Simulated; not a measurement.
The system is TiO.

```
Ti O
1.0
     3.00939    0.00000    0.00000
     0.00000    3.00939    0.00000
     0.00000    0.00000    3.68042
Ti O
1 1
Cartesian
  0.0000 0.0000 0.0000
  0.0000 0.0000 1.8402
```

The cell was built by a generator and needn't be a form met in nature.

* Program: an electronic-structure code
* Task: relaxation of cell and atoms
* Functional: PBE
* Dispersion: D3(BJ)-ATM
* Potentials or basis: built-in PAW
* Cutoff: 420 eV (not typed: the program's choice for these potentials)
* k mesh: 9 × 9 × 7
* Occupations: fermi-dirac, width 0.05 eV
* Spin: no spin polarisation

At the start: volume 16.67 Å³/atom.

Problem. Where does the relaxation end?

Solution. It ends after 8 steps and the volume is 16.02 Å³/atom (-3.9 %); space group P4/mmm (No. 123, to 0.05 Å).

The path:
```csv
step,energy change (eV),largest force (eV/Å),volume (Å³)
1,0.0000,0.0000,33.33
2,-0.0083,0.0000,31.36
3,-0.0103,0.0000,32.18
4,-0.0105,0.0000,32.12
5,-0.0105,0.0000,32.12
6,-0.0083,0.0000,32.12
7,-0.0086,0.0000,32.04
8,-0.0084,0.0000,32.04
```

Final structure:
```
Ti O
1.0
     2.95434    0.00000    0.00000
     0.00000    2.95434    0.00000
     0.00000    0.00000    3.67052
Ti O
1 1
Direct
  0.00000 0.00000 0.00000
  0.00000 0.00000 0.50000
```

Caveat: the plane-wave basis is chosen anew once the cell has moved, so the energies of steps on either side of that aren't comparable; the pressure holds a Pulay correction of +0.4 GPa for the finite cutoff; pairwise dispersion overbinds metals, which lowers pressure and volume.

Cost: the run behind this (2 atoms in its input) took 7.5 s of wall time on 2 threads of Arm Neoverse V2, with a peak memory of 0.32 GiB. Command: `dft run input.yaml --threads 2 --pin off --max-ram 5632MiB --backend cpu --events-out ev --progress --plain --runs-dir out`. The host was shared, so the time is rough. The program was a development build.
